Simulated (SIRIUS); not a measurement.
Set up this calculation in SIRIUS 7.10.0, as the native input.

| Quantity | Value |
| --- | --- |
| Task | single point |
| Functional | PBE |
| Potentials or basis | PseudoDojo 0.4.1 PBE standard (scalar relativistic) |
| Cutoff | 1127 eV |
| Density cutoff | 4507 eV |
| k mesh | 7 × 7 × 7 |
| Occupations | fermi-dirac, width 0.05 eV |
| Spin | no spin polarisation |
| Libxc names | ["XC_GGA_X_PBE", "XC_GGA_C_PBE"] |
| Energy tol | 1e-08 Ha |
| Density tol | 1e-06 |
| Mixer | anderson |
| Mixing beta | 0.7 |
| Max scf | 100 |
| Radial cutoff for the potentials' integrals | 6.5 bohr |

The system is NbTe2.

```
Nb Te
1.0
     0.00000    3.41538    3.41538
     3.41538    0.00000    3.41538
     3.41538    3.41538    0.00000
Nb Te
1 2
Direct
  0.00000 0.00000 0.00000
  0.25000 0.25000 0.25000
  0.75000 0.75000 0.75000
```

Measurements of this composition are mostly on another form, of space group No. 12.

These files were run (other wordings do the same):

sirius.json

```json
{
  "control": {
    "processing_unit": "cpu",
    "verbosity": 2,
    "num_bands_to_print": 32,
    "print_forces": true,
    "print_stress": true
  },
  "parameters": {
    "electronic_structure_method": "pseudopotential",
    "xc_functionals": ["XC_GGA_X_PBE", "XC_GGA_C_PBE"],
    "gk_cutoff": 9.1,
    "pw_cutoff": 18.2,
    "ngridk": [7, 7, 7],
    "shiftk": [0, 0, 0],
    "smearing": "fermi_dirac",
    "smearing_width": 0.0018374661,
    "num_bands": 32,
    "num_mag_dims": 0,
    "num_dft_iter": 100,
    "energy_tol": 1e-08,
    "density_tol": 1e-06
  },
  "iterative_solver": {
    "type": "davidson",
    "min_tolerance": 1e-09,
    "tolerance_scale": [0.1, 0.25]
  },
  "mixer": {
    "type": "anderson",
    "beta": 0.7,
    "max_history": 8
  },
  "settings": {
    "tol_ne": 1e-10,
    "pseudo_grid_cutoff": 6.5
  },
  "unit_cell": {
    "lattice_vectors": [
      [0.0, 6.454141523162, 6.454141523162],
      [6.454141523162, 0.0, 6.454141523162],
      [6.454141523162, 6.454141523162, 0.0]
    ],
    "atom_coordinate_units": "lattice",
    "atom_types": ["Nb", "Te"],
    "atom_files": {
      "Nb": "Nb.json",
      "Te": "Te.json"
    },
    "atoms": {
      "Nb": [
        [0.0, 0.0, 0.0]
      ],
      "Te": [
        [0.25, 0.25, 0.25],
        [0.75, 0.75, 0.75]
      ]
    }
  }
}
```

Potentials or basis: PseudoDojo 0.4.1 PBE standard (scalar relativistic).

Launch:

```console
$ upf_to_json Nb.upf
$ upf_to_json Te.upf
$ OMP_NUM_THREADS=1 sirius.scf --input=sirius.json --output=out.json --task=0
```

It gave:

```
Pressure               : 1.4 GPa
Band gap on the k mesh : none (metal or under the smearing width)
```

It took 2.3 min on 1 thread of Arm Neoverse V2, with other jobs on the host, peak memory 0.59 GiB.
